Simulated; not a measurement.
Stepwise reaction of diethylzinc with hydrogen sulfide, as a gas-phase model of exchange steps in deposition or etching. ΔE in kJ/mol.

Isolated molecules relaxed with PBE0-D4/def2-TZVP; ΔE leaves out vibrations. CCSD(T)/CBS adds triple-zeta CCSD(T) − MP2 to the extrapolated MP2 energy (def2 sets, frozen cores). This one scheme is used for every species. Functionals use def2-TZVPP. B3LYP here is the variant with VWN-RPA as its local correlation; programs differ in this. Scalar relativity is left out up to krypton. Each species was taken in one conformer, which may not be the lowest.

| step | reaction | PBE-D4 | B3LYP-D4 | ωB97M-V | CCSD(T)/CBS |
| --- | --- | --- | --- | --- | --- |
| 1 | `C[CH2][Zn][CH2]C` + H₂S → `C[CH2][Zn][SH]` + `CC` | -132.0 | -136.5 | -135.6 | -137.5 |
| 2 | `C[CH2][Zn][SH]` + H₂S → `[SH][Zn][SH]` + `CC` | -117.9 | -122.6 | -122.4 | -125.1 |

(1) By hand: ΔE of the 2 steps together at CCSD(T)/CBS.

Results:

(1) (-137.5) + (-125.1) = -262.6 kJ/mol, or -131.3 kJ/mol a step.

In ΔE each step is higher than the one before. All are downhill at CCSD(T)/CBS. PBE-D4 differs from CCSD(T)/CBS by 5.5 to 7.2 kJ/mol a step. Isolated molecules leave out the surface, adducts and barriers. Largest T1 diagnostic: 0.014.

Wall times of runs on species here (3 to 15 atoms): CCSD(T)/def2-TZVPP single point (2 runs), 0.3 to 6 s each on 2 threads; PBE0-D4/def2-TZVP vibrational analysis (5 runs), 2.9 s to 7.7 min each on 2 threads, plus one NVIDIA H100 GPU for one of the runs. The processor was AMD EPYC 7R13 (where recorded). Some hosts and some GPUs were shared with other jobs. The program was a development build.
